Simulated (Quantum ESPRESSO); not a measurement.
TiP:

```xyz
2
Lattice="2.1538 -1.9291 0.0000 2.1538 1.9291 0.0000 -1.9781 0.0000 4.2561" Properties=species:S:1:pos:R:3 pbc="T T T"
Ti    0.0000    0.0000    0.0000
P    -0.9891    0.0000    2.1281
```

The cell was built by a generator and needn't be a form met in nature.

```yaml
Program: Quantum ESPRESSO 7.5
Task: single point
Functional: PBE
Potentials_or_basis: SSSP 1.3 efficiency PBE
Cutoff: 748 eV
Density_cutoff: 5987 eV
k_mesh: 10 × 10 × 6
Occupations: fermi-dirac, width 0.05 eV
Spin: no spin polarisation
```

On this cell: pressure -2.6 GPa; largest force under 0.003 eV/Å; band gap on the k mesh none (metal or under the smearing width).

The same run follows on a disturbed copy (atoms moved at random, drawn with an rms of 0.05 Å):

```
CELL_PARAMETERS angstrom
2.15385 -1.92905 0.00000
2.15385 1.92905 0.00000
-1.97811 0.00000 4.25611
ATOMIC_POSITIONS crystal
Ti 0.00256 0.01336 0.00188
P 0.98461 0.99201 0.48322
```

What does the disturbed cell give?

The energy (extrapolated to zero smearing) moves by +4.2 meV/atom; pressure -2.3 GPa; largest force 0.576 eV/Å; band gap on the k mesh none (metal or under the smearing width).

Forces in eV/Å, atoms in the order of the input:
```
Ti   0.371  0.006 -0.441
P   -0.371 -0.006  0.441
```

Stress tensor (GPa, compression positive):
```
  4.28   0.02 -15.05
  0.02 -14.26   0.01
-15.05   0.01   3.07
```

Run times: of two timed runs behind this (PBE single point; inputs of 2 atoms), the shorter needed 63 s of wall time and the longer 1.9 min, on one thread of Arm Neoverse V1. Launch command: `OMP_NUM_THREADS=1 pw.x -in pw.in > pw.out`. The hosts were shared, so the times are rough.
